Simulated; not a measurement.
# Hf2S: from a guess to a relaxed structure

The task: take a trial cell of Hf2S to zero force and stress.

Computed with an electronic-structure code (DFT PBE, scalar-relativistic, plane waves, PAW, unless a step's input says otherwise).

### Step 1. The starting structure

It takes space group P2/m (No. 10, monoclinic). Conventional cell: a = 4.098 Å, b = 3.193 Å, c = 5.742 Å, α = 90.00°, β = 92.88°, γ = 90.00°. Hf (site symmetry 2/m) has 2 S at 2.87 Å and 2 Hf at 3.19 Å as nearest neighbours. Hf (site symmetry 2/m) is surrounded by 2 S at 2.05 Å. Around S (site symmetry 2/m) lie 4 Hf at 2.05 to 2.87 Å.

Structure file:

```cif
data_structure
_symmetry_space_group_name_H-M 'P2/m'
_symmetry_Int_Tables_number 10
_cell_length_a 4.0978
_cell_length_b 3.1929
_cell_length_c 5.7417
_cell_angle_alpha 90.000
_cell_angle_beta 92.876
_cell_angle_gamma 90.000
_cell_volume 75.03
loop_
_atom_site_label
_atom_site_type_symbol
_atom_site_symmetry_multiplicity
_atom_site_Wyckoff_symbol
_atom_site_fract_x
_atom_site_fract_y
_atom_site_fract_z
_atom_site_occupancy
Hf1 Hf 1 a 0.00000 0.00000 0.00000 1
Hf2 Hf 1 g 0.50000 0.00000 0.50000 1
S1 S 1 c 0.00000 0.00000 0.50000 1
```

The cell is invented: random cell by space group and Wyckoff sites (P2/m, No. 10). Its size is a rough estimate.

### Step 2. A first look at the guess

The input, input.yaml:

```yaml
crystal:
  lattice:
    - [4.09777005, 0.0, 0.0]
    - [0.0, 3.19292043, 0.0]
    - [-0.28806881, 0.0, 5.73447532]
  atoms:
    - { symbol: Hf, position: [0.0, 0.0, 0.0] }
    - { symbol: Hf, position: [0.5, 0.0, 0.5] }
    - { symbol: S, position: [0.0, 0.0, 0.5] }
basis:
  ecutwfc: 420
kpoints:
  mp_grid: { grid: [4, 6, 4] }
hamiltonian:
  xc: pbe
scf:
  occupations: { method: gaussian, width: 0.1 }
  lower_state_search: "off"
output:
  forces: true
  stress: true
  eigenvalues: true
```

Run with:

```bash
> dft run input.yaml --threads 1 --pin off --max-ram 2560MiB --backend cpu --events-out ev --progress --plain --runs-dir out
```

The program printed, shortened:

```text
Warning: RAYON_NUM_THREADS=1 ignored (pool sized by the plan → 1); use --threads N
[...]
Pseudopotentials: kind: paw
Pseudopotential: Hf, paw, valence charge 26, recommended cutoff 420 eV (normal), Hf.paw
Pseudopotential: S, paw, valence charge 6, recommended cutoff 420 eV (normal), S.paw
Functional definition: PBE
[...]
Crystal: 3 atoms, lattice volume = 75.029 Å³
Basis set: ecut = 420 eV, 1469 PW (Γ), exchange–correlation on 60×48×80 points (8 copies of the dense FFT grid, shifted against one another)
Bands: 35, of which v1, the nominal top of the filled ones, is band 29 counted from 1 (28 counted from 0)
Symmetry: 4 space group operations
Space group: P2/m (ITA 10), of the structure as read, at distance tolerance 4.2e-5 Å
k-points: 40 of 96
[...]
SCF iter   1: F=—  HF=-32341.299937 eV  |F-HF|=—  |Δ(HF+E_count)|=         —  Δρ=1.04e-2  dr2=2.18e-1  ethr=1.77e-3  ⟨swp⟩=5.2  Hψ=5000  notcnv=0
[...]
SCF iter  10: F=-32341.266053 eV  HF=-32341.266053 eV  |F-HF|=2.90e-8  |Δ(HF+E_count)|=   1.32e-8  Δρ=3.13e-6  dr2=1.35e-8  ethr=1.72e-10  ⟨swp⟩=8.8  Hψ=6071  notcnv=0
[...]
SCF converged after 10 iterations
Free energy (F): -32341.266053 eV
[...]
E sigma→0 (E₀):  -32341.257565 eV
Entropy (-TS):   -0.016977 eV (-5.659 meV/atom)
Fermi energy:    13.182115 eV
[...]
--- Forces (eV/Å), atoms counted from 1 ---
  atom   1  Hf     0.00000000     0.00000000     0.00000000
  atom   2  Hf     0.00000000     0.00000000     0.00000000
  atom   3  S      0.00000000     0.00000000     0.00000000
[...]
--- Stress (GPa, compression-positive) ---
       77.820593       0.000000       0.565978
        0.000000      -4.230163       0.000000
        0.565978       0.000000     -18.108360
  P = ⅓ Tr σ = 18.4940 GPa (184.940 kbar)
--- Band table (eV; the first three rows and the last of 40) ---
[...]
```

Run time: 5.9 s. Hardware: 1 thread of Intel Xeon Platinum 8259CL at 2.50GHz (Skylake/Cascade Lake), shared host; peak memory 0.44 GiB.

From the probe: pressure 18.5 GPa, largest force 0.00 eV/Å, gap on this mesh none (metal). A guess like this is first relaxed loosely on the coarse mesh.

### Step 3. A loose first relaxation

Edit input.yaml of step 2 so:

```diff
@@ -22 +22,6 @@
   eigenvalues: true
+relax:
+  adjacent_minimum: "off"
+  f_tol: 0.04
+  max_steps: 70
+  cell: { stress_tol: 0.4 }
```

Run with:

```bash
> dft run input.yaml --threads 1 --pin off --max-ram 2560MiB --backend cpu --events-out ev --progress --plain --runs-dir out
```

The program printed:

```text
Warning: RAYON_NUM_THREADS=1 ignored (pool sized by the plan → 1); use --threads N
Engine: dft, x86_64-unknown-linux-gnu
Pseudopotentials: kind: paw
Pseudopotential: Hf, paw, valence charge 26, recommended cutoff 420 eV (normal), Hf.paw
Pseudopotential: S, paw, valence charge 6, recommended cutoff 420 eV (normal), S.paw
Functional definition: PBE
  parameter kappa = 0.804
  parameter beta = 0.06672455060314922
  exchange = pbe_x(kappa = kappa, mu = beta*pi^2/3)
  correlation = pbe_c(beta = beta)
Crystal: 3 atoms, lattice volume = 75.029 Å³
Basis set: ecut = 420 eV, 1469 PW (Γ), exchange–correlation on 60×48×80 points (8 copies of the dense FFT grid, shifted against one another)
Bands: 35, of which v1, the nominal top of the filled ones, is band 29 counted from 1 (28 counted from 0)
Symmetry: 4 space group operations
Space group: P2/m (ITA 10), of the structure as read, at distance tolerance 4.2e-5 Å
k-points: 40 of 96
Non-local potential: Hf, projectors of the file, l = 0: 3, l = 1: 2, l = 2: 2, l = 3: 3
Non-local potential: S, projectors of the file, l = 0: 2, l = 1: 2, l = 2: 2
PAW form: soft (Blöchl's): semilocal exchange-correlation on the pseudo side does not see the compensation charge
PAW one-centre angular grid: Hf, 590 points (default); XC on 64 Gauss nodes
PAW one-centre angular grid: S, 110 points (default); XC on 64 Gauss nodes
Initial density: superposition of atomic densities (neutral atoms: chi_scale 0, normalization atom), corrected by the library's trained network
Initial wavefunctions: pseudopotential atomic-orbital guess
Functional: x = pbe(κ = 0.804, μ = 0.2195149727645171), c = pbe(β = 0.06672455060314922)
SCF iter   1: F=—  HF=-32341.299937 eV  |F-HF|=—  |Δ(HF+E_count)|=         —  Δρ=1.04e-2  dr2=2.18e-1  ethr=1.77e-3  ⟨swp⟩=5.2  Hψ=5000  notcnv=0
preconditioner: auto → Kerker (q_TF=auto, 2.614 Å⁻¹)  [metal: Δε(μ)=0.062 eV  Ē_g=11.636 eV  σ=0.100 eV  W_gap=0.32  n_scr=22 (ndim 8)  ℏωp=27.8 eV  f_vac=0.000  D(μ)=3.69/eV (n_scr^D=36)]
SCF iter   2: F=—  HF=-32341.270324 eV  |F-HF|=—  |Δ(HF+E_count)|=   2.96e-2  Δρ=5.12e-3  dr2=2.91e-2  ethr=3.77e-4  ⟨swp⟩=1.0  Hψ=1720  notcnv=0
SCF iter   3: F=—  HF=-32341.267913 eV  |F-HF|=—  |Δ(HF+E_count)|=   2.41e-3  Δρ=2.24e-3  dr2=8.99e-3  ethr=5.01e-5  ⟨swp⟩=2.0  Hψ=2117  notcnv=0
SCF iter   4: F=—  HF=-32341.266393 eV  |F-HF|=—  |Δ(HF+E_count)|=   1.52e-3  Δρ=1.19e-3  dr2=1.70e-3  ethr=1.55e-5  ⟨swp⟩=2.0  Hψ=2150  notcnv=0
SCF iter   5: F=—  HF=-32341.265987 eV  |F-HF|=—  |Δ(HF+E_count)|=   4.06e-4  Δρ=4.99e-4  dr2=3.80e-4  ethr=2.94e-6  ⟨swp⟩=2.0  Hψ=2178  notcnv=0
SCF iter   6: F=—  HF=-32341.265973 eV  |F-HF|=—  |Δ(HF+E_count)|=   1.42e-5  Δρ=2.09e-4  dr2=4.84e-5  ethr=6.56e-7  ⟨swp⟩=2.0  Hψ=2388  notcnv=0
SCF iter   7: F=—  HF=-32341.266054 eV  |F-HF|=—  |Δ(HF+E_count)|=   8.11e-5  Δρ=1.25e-4  dr2=1.84e-5  ethr=8.35e-8  ⟨swp⟩=2.0  Hψ=2492  notcnv=0  defer=1
SCF iter   8: F=—  HF=-32341.266053 eV  |F-HF|=—  |Δ(HF+E_count)|=   7.05e-7  Δρ=3.58e-5  dr2=1.41e-6  ethr=3.17e-8  ⟨swp⟩=2.0  Hψ=1814  notcnv=0  defer=1
SCF iter   9: F=—  HF=-32341.266053 eV  |F-HF|=—  |Δ(HF+E_count)|=   3.00e-7  Δρ=1.43e-5  dr2=2.33e-7  ethr=2.44e-9  ⟨swp⟩=2.0  Hψ=2146  notcnv=0  defer=1
SCF iter  10: F=-32341.266053 eV  HF=-32341.266053 eV  |F-HF|=2.90e-8  |Δ(HF+E_count)|=   1.33e-8  Δρ=3.13e-6  dr2=1.35e-8  ethr=1.72e-10  ⟨swp⟩=8.8  Hψ=6071  notcnv=0
SCF 1 converged in 10 iterations: F = -32341.266053 eV  dr2 = 1.35e-8
relax step   1: F+E_penalty+E_count = -32341.26605335 eV  Δ(F+E_penalty+E_count) = +0.000e0 eV  max|allowed force component| = 0.000e0 eV/Å  Δτ_max = 0.0000 Å  P = +18.494 GPa  Ω = 75.029 Å³  (10 SCF iters, dr2 threshold 1.00e-7 eV, accepted)
Crystal: 3 atoms, lattice volume = 77.382 Å³
Basis set: ecut = 420 eV, 1521 PW (Γ), exchange–correlation on 60×48×80 points (8 copies of the dense FFT grid, shifted against one another)
Initial density: handed on by an earlier stage of this run
Initial wavefunctions: those handed on with the density
iter 1 solved again at ethr=1.84e-4 eV; its pass at ethr=3.10e-3 eV (dr2=1.07e-1 eV) is discarded
SCF iter   1: F=—  HF=-32342.796878 eV  |F-HF|=—  |Δ(HF+E_count)|=         —  Δρ=8.14e-3  dr2=1.10e-1  ethr=1.84e-4  ⟨swp⟩=1.9  Hψ=7399  notcnv=0
preconditioner: auto → Kerker (q_TF=auto, 2.600 Å⁻¹)  [metal: Δε(μ)=0.010 eV  Ē_g=11.599 eV  σ=0.100 eV  W_gap=0.05  n_scr=22 (ndim 8)  ℏωp=27.4 eV  f_vac=0.000  D(μ)=3.93/eV (n_scr^D=38)]
SCF iter   2: F=—  HF=-32342.779096 eV  |F-HF|=—  |Δ(HF+E_count)|=   1.78e-2  Δρ=4.12e-3  dr2=1.81e-2  ethr=1.84e-4  ⟨swp⟩=1.8  Hψ=1488  notcnv=0
SCF iter   3: F=—  HF=-32342.775443 eV  |F-HF|=—  |Δ(HF+E_count)|=   3.65e-3  Δρ=1.52e-3  dr2=2.73e-3  ethr=3.13e-5  ⟨swp⟩=2.0  Hψ=2261  notcnv=0
SCF iter   4: F=—  HF=-32342.773233 eV  |F-HF|=—  |Δ(HF+E_count)|=   2.21e-3  Δρ=8.35e-4  dr2=9.74e-4  ethr=4.70e-6  ⟨swp⟩=2.0  Hψ=2572  notcnv=0
SCF iter   5: F=—  HF=-32342.773069 eV  |F-HF|=—  |Δ(HF+E_count)|=   1.63e-4  Δρ=2.51e-4  dr2=8.28e-5  ethr=1.68e-6  ⟨swp⟩=2.0  Hψ=2244  notcnv=0
SCF iter   6: F=—  HF=-32342.773147 eV  |F-HF|=—  |Δ(HF+E_count)|=   7.75e-5  Δρ=1.94e-4  dr2=5.51e-5  ethr=1.43e-7  ⟨swp⟩=2.0  Hψ=2586  notcnv=0
SCF iter   7: F=—  HF=-32342.773127 eV  |F-HF|=—  |Δ(HF+E_count)|=   1.95e-5  Δρ=7.50e-5  dr2=7.06e-6  ethr=9.50e-8  ⟨swp⟩=2.0  Hψ=2355  notcnv=0
SCF iter   8: F=—  HF=-32342.773126 eV  |F-HF|=—  |Δ(HF+E_count)|=   1.28e-6  Δρ=2.21e-5  dr2=6.86e-7  ethr=1.22e-8  ⟨swp⟩=2.0  Hψ=2195  notcnv=0
SCF iter   9: F=-32342.773126 eV  HF=-32342.773126 eV  |F-HF|=2.04e-7  |Δ(HF+E_count)|=   9.59e-8  Δρ=9.27e-6  dr2=1.52e-7  ethr=5.17e-10  ⟨swp⟩=6.6  Hψ=6670  notcnv=0
SCF 2 converged in 9 iterations: F = -32342.773126 eV  dr2 = 1.52e-7
relax step   2: F+E_penalty+E_count = -32342.77312572 eV  Δ(F+E_penalty+E_count) = -1.507e0 eV  max|allowed force component| = 1.578e-30 eV/Å  Δτ_max = 0.0000 Å  P = +8.050 GPa  Ω = 77.382 Å³  energy of the carried Pulay correction = -1.481e-3 eV  (9 SCF iters, dr2 threshold 3.00e-7 eV, accepted)
Crystal: 3 atoms, lattice volume = 76.574 Å³
Basis set: ecut = 420 eV, 1493 PW (Γ), exchange–correlation on 60×48×80 points (8 copies of the dense FFT grid, shifted against one another)
iter 1 solved again at ethr=2.81e-4 eV; its pass at ethr=3.10e-3 eV (dr2=1.63e-1 eV) is discarded
SCF iter   1: F=—  HF=-32343.918965 eV  |F-HF|=—  |Δ(HF+E_count)|=         —  Δρ=1.01e-2  dr2=1.65e-1  ethr=2.81e-4  ⟨swp⟩=1.6  Hψ=8758  notcnv=0
preconditioner: auto → Kerker (q_TF=auto, 2.605 Å⁻¹)  [metal: Δε(μ)=0.059 eV  Ē_g=11.669 eV  σ=0.100 eV  W_gap=0.32  n_scr=20 (ndim 8)  ℏωp=27.5 eV  f_vac=0.000  D(μ)=4.32/eV (n_scr^D=42)]
SCF iter   2: F=—  HF=-32343.893190 eV  |F-HF|=—  |Δ(HF+E_count)|=   2.58e-2  Δρ=5.51e-3  dr2=2.80e-2  ethr=2.81e-4  ⟨swp⟩=1.8  Hψ=1450  notcnv=0
SCF iter   3: F=—  HF=-32343.887310 eV  |F-HF|=—  |Δ(HF+E_count)|=   5.88e-3  Δρ=1.58e-3  dr2=3.04e-3  ethr=4.82e-5  ⟨swp⟩=2.0  Hψ=2321  notcnv=0
SCF iter   4: F=—  HF=-32343.886255 eV  |F-HF|=—  |Δ(HF+E_count)|=   1.06e-3  Δρ=8.68e-4  dr2=1.16e-3  ethr=5.23e-6  ⟨swp⟩=2.0  Hψ=2652  notcnv=0
SCF iter   5: F=—  HF=-32343.886050 eV  |F-HF|=—  |Δ(HF+E_count)|=   2.05e-4  Δρ=3.68e-4  dr2=1.50e-4  ethr=2.00e-6  ⟨swp⟩=2.0  Hψ=2131  notcnv=0
SCF iter   6: F=—  HF=-32343.886018 eV  |F-HF|=—  |Δ(HF+E_count)|=   3.13e-5  Δρ=1.11e-4  dr2=1.53e-5  ethr=2.59e-7  ⟨swp⟩=2.0  Hψ=2553  notcnv=0
SCF iter   7: F=—  HF=-32343.886018 eV  |F-HF|=—  |Δ(HF+E_count)|=   3.16e-8  Δρ=3.75e-5  dr2=2.34e-6  ethr=2.63e-8  ⟨swp⟩=2.0  Hψ=2521  notcnv=0
SCF iter   8: F=—  HF=-32343.886017 eV  |F-HF|=—  |Δ(HF+E_count)|=   1.72e-6  Δρ=2.01e-5  dr2=4.95e-7  ethr=4.03e-9  ⟨swp⟩=3.1  Hψ=3477  notcnv=0
SCF iter   9: F=-32343.886016 eV  HF=-32343.886016 eV  |F-HF|=7.21e-8  |Δ(HF+E_count)|=   2.34e-7  Δρ=1.08e-5  dr2=1.84e-7  ethr=5.17e-10  ⟨swp⟩=9.0  Hψ=7354  notcnv=0
SCF 3 converged in 9 iterations: F = -32343.886016 eV  dr2 = 1.84e-7
relax step   3: F+E_penalty+E_count = -32343.88601631 eV  Δ(F+E_penalty+E_count) = -1.113e0 eV  max|allowed force component| = 1.578e-29 eV/Å  Δτ_max = 0.0000 Å  P = +2.045 GPa  Ω = 76.574 Å³  energy of the carried Pulay correction = -2.184e-3 eV  (9 SCF iters, dr2 threshold 3.00e-7 eV, accepted)
[... from here on, the SCF cycles and remarks between the steps are left out ...]
relax step   4: F+E_penalty+E_count = -32344.40815636 eV  Δ(F+E_penalty+E_count) = -5.221e-1 eV  max|allowed force component| = 3.404e-28 eV/Å  Δτ_max = 0.0000 Å  P = +1.049 GPa  Ω = 74.610 Å³  energy of the carried Pulay correction = -2.260e-3 eV  (8 SCF iters, dr2 threshold 3.00e-7 eV, accepted)
relax step   5: F+E_penalty+E_count = -32344.60995770 eV  Δ(F+E_penalty+E_count) = -2.018e-1 eV  max|allowed force component| = 1.683e-29 eV/Å  Δτ_max = 0.0000 Å  P = +2.617 GPa  Ω = 72.645 Å³  energy of the carried Pulay correction = -2.284e-3 eV  (8 SCF iters, dr2 threshold 3.00e-7 eV, accepted)
relax step   6: F+E_penalty+E_count = -32344.65115654 eV  Δ(F+E_penalty+E_count) = -4.120e-2 eV  max|allowed force component| = 2.524e-29 eV/Å  Δτ_max = 0.0000 Å  P = -0.151 GPa  Ω = 74.322 Å³  energy of the carried Pulay correction = -3.199e-3 eV  (9 SCF iters, dr2 threshold 3.00e-7 eV, accepted)
relax step   7: F+E_penalty+E_count = -32344.65202341 eV  Δ(F+E_penalty+E_count) = -8.669e-4 eV  max|allowed force component| = 3.046e-28 eV/Å  Δτ_max = 0.0000 Å  P = -0.865 GPa  Ω = 74.880 Å³  energy of the carried Pulay correction = -3.632e-3 eV  (9 SCF iters, dr2 threshold 3.00e-7 eV, accepted)
relax step   8: F+E_penalty+E_count = -32344.65748620 eV  Δ(F+E_penalty+E_count) = -5.463e-3 eV  max|allowed force component| = 1.262e-28 eV/Å  Δτ_max = 0.0000 Å  P = -0.033 GPa  Ω = 74.407 Å³  energy of the carried Pulay correction = -3.329e-3 eV  (7 SCF iters, dr2 threshold 3.00e-7 eV, accepted)
relax step   9: F+E_penalty+E_count = -32344.67070204 eV  Δ(F+E_penalty+E_count) = -1.322e-2 eV  max|allowed force component| = 1.430e-28 eV/Å  Δτ_max = 0.0000 Å  P = +0.205 GPa  Ω = 74.407 Å³  stress off target by 5.47e-1 GPa  SCF on the basis re-selected at this cell (its energy is not comparable with the rows above)  (7 SCF iters)
relax step  10: F+E_penalty+E_count = -32344.67147640 eV  Δ(F+E_penalty+E_count) = -7.744e-4 eV  max|allowed force component| = 2.424e-28 eV/Å  Δτ_max = 0.0000 Å  P = +0.031 GPa  Ω = 74.612 Å³  energy of the carried Pulay correction = -3.251e-5 eV  (6 SCF iters, dr2 threshold 3.00e-7 eV, accepted)
iter 1 solved again at ethr=8.21e-8 eV; its pass at ethr=3.10e-3 eV (dr2=4.76e-5 eV) is discarded
SCF iter   1: F=—  HF=-32344.671463 eV  |F-HF|=—  |Δ(HF+E_count)|=         —  Δρ=1.23e-5  dr2=1.28e-7  ethr=8.21e-8  ⟨swp⟩=3.1  Hψ=8532  notcnv=0
preconditioner: auto → Kerker (q_TF=auto, 2.616 Å⁻¹)  [metal: Δε(μ)=0.048 eV  Ē_g=16.481 eV  σ=0.100 eV  W_gap=0.26  n_scr=26 (ndim 8)  ℏωp=31.6 eV  f_vac=0.002  D(μ)=5.04/eV (n_scr^D=56)]
SCF iter   2: F=—  HF=-32344.671507 eV  |F-HF|=—  |Δ(HF+E_count)|=   4.32e-5  Δρ=7.05e-6  dr2=5.90e-8  ethr=2.21e-10  ⟨swp⟩=2.2  Hψ=2654  notcnv=0
SCF iter   3: F=—  HF=-32344.671507 eV  |F-HF|=—  |Δ(HF+E_count)|=   1.16e-9  Δρ=5.43e-6  dr2=3.70e-8  ethr=1.02e-10  ⟨swp⟩=2.0  Hψ=1896  notcnv=0
SCF iter   4: F=—  HF=-32344.671507 eV  |F-HF|=—  |Δ(HF+E_count)|=   4.00e-9  Δρ=2.87e-6  dr2=1.18e-8  ethr=6.37e-11  ⟨swp⟩=1.8  Hψ=1449  notcnv=0
SCF iter   5: F=-32344.671507 eV  HF=-32344.671507 eV  |F-HF|=1.16e-9  |Δ(HF+E_count)|=  3.86e-10  Δρ=1.02e-6  dr2=1.60e-9  ethr=3.31e-12  ⟨swp⟩=3.3  Hψ=5783  notcnv=0
SCF 11 converged in 5 iterations: F = -32344.671507 eV  dr2 = 1.60e-9
relax step  11: F+E_penalty+E_count = -32344.67150668 eV  Δ(F+E_penalty+E_count) = -3.028e-5 eV  max|allowed force component| = 3.229e-28 eV/Å  Δτ_max = 0.0000 Å  P = +0.031 GPa  Ω = 74.612 Å³  stress off target by 1.46e-1 GPa  SCF on the basis re-selected at this cell (its energy is not comparable with the rows above)  (5 SCF iters)
basis re-selected at this cell: Δ(F+E_penalty+E_count) = -3.028e-5 eV, ΔP = -0.000 GPa vs the last step (what re-selecting the basis moved, of the pressure what is left beyond the Pulay correction that the steps carried, after the strain that the cell walked since its last selection, with what the two solves' SCF thresholds leave and, on support functions, any second-order correction that the steps lacked; it is no measure of the basis error at this ecutwfc). This SCF's stress stands 1.46e-1 GPa from its target on what of the cell is left free (relax.cell.stress_tol is 4.00e-1 GPa) and its largest allowed force component is 3.23e-28 eV/Å (relax.f_tol is 4.00e-2 eV/Å): within both
SCF converged after 5 iterations
Free energy (F): -32344.671507 eV
Harris-Foulkes:  -32344.671507 eV  (|F-HF|=1.16e-9)
Internal energy: -32344.646295 eV  (E = F + TS)
E sigma→0 (E₀):  -32344.658901 eV
Entropy (-TS):   -0.025212 eV (-8.404 meV/atom)
Fermi energy:    13.298662 eV
--- Per-component energies (eV) ---
  E_band       = -254.478932
  E_kinetic    = 954.239825
  E_local      = -12806.510397  (includes V_loc(G=0)·N_el)
  E_nonlocal   = -2460.890703
  E_hartree    = 5916.586680
  E_xc         = -695.659727
  E_vxc        = -617.815639  (∫ρ·V_xc dr)
  E_paw        = -14454.253923  (= ΣΔE_a)
  E_vpaw       = 2843.325408  (= ΣTr[D̂ρ^β])
  E_aug_tail   = -0.000001  (compensation charges beyond the density's cutoff)
  E_ewald      = -8798.158049
  E_smearing   = -0.025212  (= −TS)
  E_closure    = 0.000000  (closes the sum)
  Σ components = -32344.671507   (vs F -32344.671507, Δ=0.00e0)
--- Forces (eV/Å), atoms counted from 1 ---
  atom   1  Hf     0.00000000     0.00000000     0.00000000
  atom   2  Hf    -0.00000000     0.00000000     0.00000000
  atom   3  S     -0.00000000     0.00000000    -0.00000000
  max |Σ_I F_I| component: 3.94e-28 eV/Å
--- Stress (GPa, compression-positive) ---
        0.058812      -0.000000      -0.127694
       -0.000000       0.074840      -0.000000
       -0.127694      -0.000000      -0.040835
  P = ⅓ Tr σ = 0.0309 GPa (0.309 kbar)
--- Band table (eV; the first three rows and the last of 40) ---
  k-point 0: bands = ["-48.9981", "-48.9726", "-17.8781", "-17.8172", "-17.7611", "-17.3953", "-17.3656", "-17.3499", "-1.4486", "0.9869", "0.9887", "1.0079", "1.0145", "1.0413", "1.0429", "1.0436", "1.0492", "1.0591", "1.0744", "1.0884", "1.0928", "1.1147", "1.1164", "9.1941", "9.2502", "9.2634", "11.5722", "12.0642", "12.2819", "12.4299", "14.8336", "15.4804", "16.3014", "16.9953", "17.0525"]
  k-point 1: bands = ["-48.9944", "-48.9763", "-17.8427", "-17.8176", "-17.7379", "-17.4390", "-17.3886", "-17.3565", "-1.2016", "0.9871", "0.9887", "1.0088", "1.0137", "1.0436", "1.0461", "1.0479", "1.0571", "1.0620", "1.0790", "1.0925", "1.0956", "1.1089", "1.1124", "7.6883", "8.9479", "9.9058", "11.8799", "12.1268", "12.2744", "12.5343", "15.2682", "15.8865", "16.0252", "16.6059", "16.8973"]
  k-point 2: bands = ["-48.9862", "-48.9844", "-17.8282", "-17.8129", "-17.6074", "-17.6038", "-17.3731", "-17.3719", "-0.9285", "0.9874", "0.9887", "1.0103", "1.0123", "1.0441", "1.0514", "1.0524", "1.0528", "1.0712", "1.0902", "1.0920", "1.1021", "1.1028", "1.1211", "6.6455", "8.7419", "10.9104", "11.0196", "11.8875", "12.9752", "13.0111", "14.5279", "16.0332", "16.0421", "16.2307", "16.8874"]
  k-point 39: bands = ["-48.9748", "-48.9533", "-17.9066", "-17.8208", "-17.7728", "-17.7572", "-17.6913", "-17.3217", "0.2656", "0.9847", "0.9865", "1.0098", "1.0178", "1.0384", "1.0465", "1.0529", "1.0617", "1.0745", "1.0798", "1.0907", "1.1007", "1.1319", "1.4052", "6.9671", "7.2334", "7.6796", "11.7174", "13.1573", "14.6403", "14.7482", "15.6827", "15.7876", "15.9500", "16.0258", "16.0530"]
--- Relaxed structure (9 steps of the walk, 9 accepted, 2 SCFs on fresh bases) ---
  F+E_penalty+E_count = -32344.67150668 eV   max|allowed force component| = 3.229e-28 eV/Å   (the final SCF, on the basis selected at the relaxed cell)
  cell:  # Å, volume = 74.6121 Å³
    - [4.903463087349982, 0.0, -0.2354021122997146]
    - [0.0, 3.148845434070012, 0.0]
    - [-0.6741330884856306, 0.0, 4.864674189171369]
  atoms:
    - { symbol: Hf, position: [0.0, 0.0, 0.0] }
    - { symbol: Hf, position: [0.5, 0.0, 0.5000000000000001] }
    - { symbol: S, position: [-1.3877787807814457e-17, 0.0, 0.49999999999999994] }
```

It took 76 s on 1 thread of Intel Xeon Platinum 8259CL at 2.50GHz (Skylake/Cascade Lake), shared host; peak memory 0.47 GiB.

Step by step:

| step | energy from step 1 (eV/cell) | largest force component (eV/Å) | pressure (GPa) | volume (Å³) |
| --- | --- | --- | --- | --- |
| 1 | 0.0000 | 0.0000 | 18.49 | 75.03 |
| 2 | -1.5071 | 0.0000 | 8.05 | 77.38 |
| 3 | -2.6200 | 0.0000 | 2.05 | 76.57 |
| 4 | -3.1421 | 0.0000 | 1.05 | 74.61 |
| 5 | -3.3439 | 0.0000 | 2.62 | 72.64 |
| 6 | -3.3851 | 0.0000 | -0.15 | 74.32 |
| 7 | -3.3860 | 0.0000 | -0.87 | 74.88 |
| 8 | -3.3914 | 0.0000 | -0.03 | 74.41 |
| 9 | -3.4046 | 0.0000 | 0.21 | 74.41 |
| 10 | -3.4054 | 0.0000 | 0.03 | 74.61 |
| 11 | -3.4055 | 0.0000 | 0.03 | 74.61 |

Step 1 is the start. Steps 9, 11 each repeat the geometry before them on a plane-wave basis chosen anew, so the energy can jump there without any move.

|  | before | after | change |
| --- | --- | --- | --- |
| a (Å) | 4.098 | 4.909 | +19.8 % |
| b (Å) | 3.193 | 3.149 | -1.4 % |
| c (Å) | 5.742 | 4.911 | -14.5 % |
| β (°) | 92.88 | 100.64 | +8.4 % |
| volume (Å³/atom) | 25.01 | 24.87 | -0.6 % |
| shortest distance (Å) | 2.049 | 2.455 | +19.8 % |
| space group (0.01 Å) | P2/m | Cmmm | changed |

Forces and stress were held to the start's 4 operations: a distortion of lower symmetry was not tested.

(Part 1 of 2 ends here.)
